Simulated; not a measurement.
Level of theory: DFT PBE, scalar-relativistic, plane waves, PAW. All cells share a 420 eV cutoff and Γ-centred k meshes spaced at most about 0.3 Å⁻¹ (about 0.25 or finer for metals, 2π included). No spin polarisation.

These are static total energies at zero pressure.

Two forms of Cd₃Cl₂ were relaxed alike.

A.

```yaml
crystal:
  lattice:
    - [2.73605, 1.57966, 12.01188]
    - [-2.73605, 1.57966, 12.01188]
    - [0.00000, -3.15932, 12.01188]
  atoms:
    - { symbol: Cd, position: [0.36630, 0.13370, 0.75000] }
    - { symbol: Cd, position: [0.13370, 0.75000, 0.36630] }
    - { symbol: Cd, position: [0.75000, 0.36630, 0.13370] }
    - { symbol: Cd, position: [0.25000, 0.63370, 0.86630] }
    - { symbol: Cd, position: [0.86630, 0.25000, 0.63370] }
    - { symbol: Cd, position: [0.63370, 0.86630, 0.25000] }
    - { symbol: Cl, position: [0.29933, 0.29933, 0.29933] }
    - { symbol: Cl, position: [0.20067, 0.20067, 0.20067] }
    - { symbol: Cl, position: [0.79933, 0.79933, 0.79933] }
    - { symbol: Cl, position: [0.70067, 0.70067, 0.70067] }
```

B.

```yaml
crystal:
  lattice:
    - [1.85624, 1.07170, 12.01291]
    - [-1.85624, 1.07170, 12.01291]
    - [0.00000, -2.14340, 12.01291]
  atoms:
    - { symbol: Cd, position: [0.00000, 0.00000, 0.00000] }
    - { symbol: Cd, position: [0.19625, 0.19625, 0.19625] }
    - { symbol: Cd, position: [0.80375, 0.80375, 0.80375] }
    - { symbol: Cl, position: [0.42510, 0.42510, 0.42510] }
    - { symbol: Cl, position: [0.57490, 0.57490, 0.57490] }
```

Question: Which would you expect to be lower, and how large is the difference?

Answer: A is lower, by 60 meV/atom. A has space group R-3c (No. 167), 31.1 Å³/atom and no gap on its mesh; B has space group R-3m (No. 166), 28.7 Å³/atom and no gap. Counting Cl atoms around Cd (those within 1.25 times the shortest such distance or 1.15 times the sum of covalent radii; the shortest distance is added where it is long for a bond; a slash parts the counts of unlike sites), A has Cd 2 and B has Cd 3/6 from 3.9 Å. In A, around Cd lie 2 Cl at 2.75 Å and 4 Cd at 2.95 Å; around Cl lie 3 Cd at 2.75 Å. In B, around Cd on a site of symmetry -3m lie 6 Cd at 3.71 Å and 6 Cl at 3.94 Å; Cd on a site of symmetry 3m is surrounded by 3 Cl at 2.69 Å and 3 Cd at 3.02 Å; Cl is surrounded by 3 Cd at 2.69 Å, 6 Cl at 3.71 Å and 3 Cd at 3.94 Å. Both come from invented guesses. The lowest form computed isn't among them: it has space group P-1 (No. 2), 30.4 Å³/atom and lies 12 meV/atom below the best shown.

No dispersion correction is applied, so the spacing and binding between layers, chains or molecules are poorly described (R-3c, R-3m), and this can change margins and order among such cells. Cells relaxed within their symmetry can be saddle points. Some structure types and database cells were kept out of the candidates from the start, so a known form may be missing.
